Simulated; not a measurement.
Trial structures of HfGa2SeS2: starts and ends

The calculation used DFT PBE, scalar-relativistic, plane waves, PAW. Settings: cutoff 420 eV, Γ-centred meshes spaced at most about 0.3 Å⁻¹, and about 0.25 Å⁻¹ or finer for metals (2π included), Gaussian smearing. No spin polarisation in the final relaxations.

Each guess was relaxed in cell and atoms at zero pressure, within the symmetry of its start. All energies are static (0 K, no zero-point motion). Coordination counts S atoms around Ga, Hf and Se (those within 1.25 times the shortest such distance or 1.15 times the sum of covalent radii; the shortest distance is added where it is long for a bond; a slash parts the counts of unlike sites).

```tsv
guess	made from	start group	V start (Å³/atom)	end group	V end (Å³/atom)	coordination at the end	gap on mesh (eV)	E over the lowest end (meV/atom)
1	PrSi2Mo2C type	P4/mmm	19.4	?	?	?	?	?
2	SmCr2Si2C type	P4/mmm	19.7	P4/mmm	24.9	Hf 8 from 4.0 Å, Ga 4 from 3.1 Å, Se 8 from 4.1 Å	0	596
3	random cell	P4/mmm	24.4	P4/mmm	23.1	Hf 8 from 3.8 Å, Ga 4/8 from 3.8 Å, Se 4	0	748
4	random cell	P-6m2	22.4	P-6m2	28.0	Hf 2, Ga 6 from 3.3 Å/6 from 3.7 Å, Se 6 from 3.7 Å	0	0
```

Guess 1 as it starts:

```
Hf Ga Se S
1.0
     4.49441    0.00000    0.00000
     0.00000    4.49441    0.00000
     0.00000    0.00000    5.76939
Hf Ga Se S
1 2 1 2
Direct
  0.00000 0.00000 0.50000
  0.50000 0.50000 0.27880
  0.50000 0.50000 0.72120
  0.00000 0.00000 0.00000
  0.00000 0.50000 0.00000
  0.50000 0.00000 0.00000
```

Q: Predict the end of this guess and its energy over the lowest end.

A: It ends in space group P4/mmm (No. 123), with a = 5.174 Å, c = 5.165 Å, 23.0 Å³/atom and no gap. It lies 0.65 eV/atom over the lowest end, above guess 2 and below guess 3. The shortest distance is 2.56 Å (Ga–Ga) in this end and 2.38 Å (Hf–S) in the lowest (guess 4).

```cif
data_structure
_symmetry_space_group_name_H-M 'P 1'
_symmetry_Int_Tables_number 1
_cell_length_a 5.1737
_cell_length_b 5.1737
_cell_length_c 5.1652
_cell_angle_alpha 90.000
_cell_angle_beta 90.000
_cell_angle_gamma 90.000
_cell_volume 138.26
loop_
_atom_site_label
_atom_site_type_symbol
_atom_site_fract_x
_atom_site_fract_y
_atom_site_fract_z
_atom_site_occupancy
Hf1 Hf 0.00000 0.00000 0.50000 1
Ga1 Ga 0.50000 0.50000 0.25209 1
Ga2 Ga 0.50000 0.50000 0.74791 1
Se1 Se 0.00000 0.00000 0.00000 1
S1 S 0.00000 0.50000 0.00000 1
S2 S 0.50000 0.00000 0.00000 1
```

Energies over the elements count from the elements' standard structures at the same level, with no fitted energy shifts.

Q: Is the lowest end bound against the elements?

A: Yes: its formation energy is −0.22 eV/atom. It lies below the elements, which doesn't yet make it stable against other compounds or structures.

Weakly bound directions are ill-defined at this level, which has no dispersion term (P-6m2), and this can change margins and order among such cells. These runs have no spin–orbit coupling, which can matter for Hf. The reference forms of S and Se are held partly by dispersion forces, which this level lacks. Cells relaxed within their symmetry can be saddle points. A lower structure may well exist outside this small set. Some types were kept out of the candidates beforehand, so the set may lack a known form.

Run times: 4 of the runs behind this (PBE cell relaxation; inputs of 6 atoms) took 47 to 91 s of wall time each, on one thread of AMD EPYC 9R45 (Zen 5). Launch command: `dft run input.yaml --threads 1 --pin off --max-ram 2560MiB --backend cpu --events-out ev --progress --plain --runs-dir out`. The hosts were shared, and the program was a development build.
